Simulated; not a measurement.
# LuI3 (BiF3 type): other levels of theory at one geometry

An exercise on one series of results from a longer session: the logs are not shown, and one member is left open.

Method: DFT at several levels, plane waves, PAW.

4 further runs of the same task are left out: 2 that didn't finish, 2 set aside as unsound or not needed. Runs told in other sessions of the task aren't counted.

### Starting point

Symmetry: Fm-3m, No. 225, cubic system. Conventional cell: a = 7.979 Å, b = 7.979 Å, c = 7.979 Å, α = 90.00°, β = 90.00°, γ = 90.00°. Lu (site symmetry m-3m) has 8 I at 3.46 Å in its first shell of neighbours. I (site symmetry m-3m) is surrounded by 8 I at 3.46 Å. I (site symmetry -43m) is surrounded by 4 Lu at 3.46 Å and 4 I at 3.46 Å.

Structure file:

```cif
data_structure
_symmetry_space_group_name_H-M 'P 1'
_symmetry_Int_Tables_number 1
_cell_length_a 5.6422
_cell_length_b 5.6422
_cell_length_c 5.6422
_cell_angle_alpha 60.000
_cell_angle_beta 60.000
_cell_angle_gamma 60.000
_cell_volume 127.01
loop_
_atom_site_label
_atom_site_type_symbol
_atom_site_fract_x
_atom_site_fract_y
_atom_site_fract_z
_atom_site_occupancy
Lu1 Lu 0.00000 0.00000 0.00000 1
I1 I 0.50000 0.50000 0.50000 1
I2 I 0.25000 0.25000 0.25000 1
I3 I 0.75000 0.75000 0.75000 1
```

This cell comes from an earlier session at PBE: 31.752 Å³/atom at 0.00 GPa, on a 8×8×8 mesh, gap on the mesh 0.87 eV.

Levels to run: PBE+SOC; r²SCAN; PBEsol; LDA; HSE06. Hardware: 2 threads of Arm Neoverse V1, shared host.

The first run:

The input, input.yaml:

```yaml
crystal:
  lattice:
    - [0.0, 3.9896212731, 3.9896212731]
    - [3.9896212731, 0.0, 3.9896212731]
    - [3.9896212731, 3.9896212731, 0.0]
  atoms:
    - { symbol: Lu, position: [0.0, 0.0, 0.0] }
    - { symbol: I, position: [0.5, 0.5, 0.5] }
    - { symbol: I, position: [0.25, 0.25, 0.25] }
    - { symbol: I, position: [0.75, 0.75, 0.75] }
basis:
  ecutwfc: 420
  ecutrho_ratio: 4
kpoints:
  mp_grid: { grid: [8, 8, 8] }
hamiltonian:
  xc: pbe
scf:
  occupations: { method: gaussian, width: 0.05 }
output:
  forces: true
  stress: true
  eigenvalues: true
  populations: true
  hubbard: { sites: [{ species: Lu, l: f }] }
  dos: { projected: true, de: 0.02 }
  write_density: true
  write_potential: true
  elf: true
  volumetric_format: npy
magnetization:
  noncollinear: true
  spin_orbit: true
```

The run is started by

```console
$ dft run input.yaml --threads 2 --pin off --max-ram 2662MiB --backend cpu --events-out ev --progress --plain --runs-dir out
```

Steps of the session up to this table: PBE+SOC; r²SCAN; PBEsol; LDA; HSE06.

One of the session's tables, all rows but one given; the rest of the session is left out.

```
  level  gap on the mesh (eV)  pressure (GPa)
    PBE                  0.87             0.0
    LDA                  0.68            -3.9
 PBEsol                  0.78            -2.6
PBE+SOC                  0.69             0.1
 r²SCAN                  1.34             0.1
  HSE06                     ?               ?
```

Estimate the missing values for HSE06.

The run gave: gap on the mesh (eV): 1.59; pressure (GPa): -0.8. In the column «gap on the mesh (eV)» it is the highest.

The pressure runs from -3.9 GPa (LDA) to 0.1 GPa (PBE+SOC); a negative pressure means that level wants a smaller cell, a positive one a larger cell. The gap is widest with HSE06 (1.59 eV) and narrowest with LDA (0.68 eV). Total energies of different levels have different zeros and can't be compared.

To keep in mind: Warnings in the runs' records: stress scf threshold loose, stress exchange threshold loose.

Wall-clock times with 4 atoms in the input: LDA single point, 7.4 s; PBEsol single point, 8.6 s; r2SCAN single point, 20 s; PBE single point, 38 s; HSE06 single point, 55 s; PBE single point with spin-orbit coupling, 1.7 min. They ran on 2 threads of Arm Neoverse V1. Each time covers all that its run computed. The machines were shared with other jobs. The program was a development build.
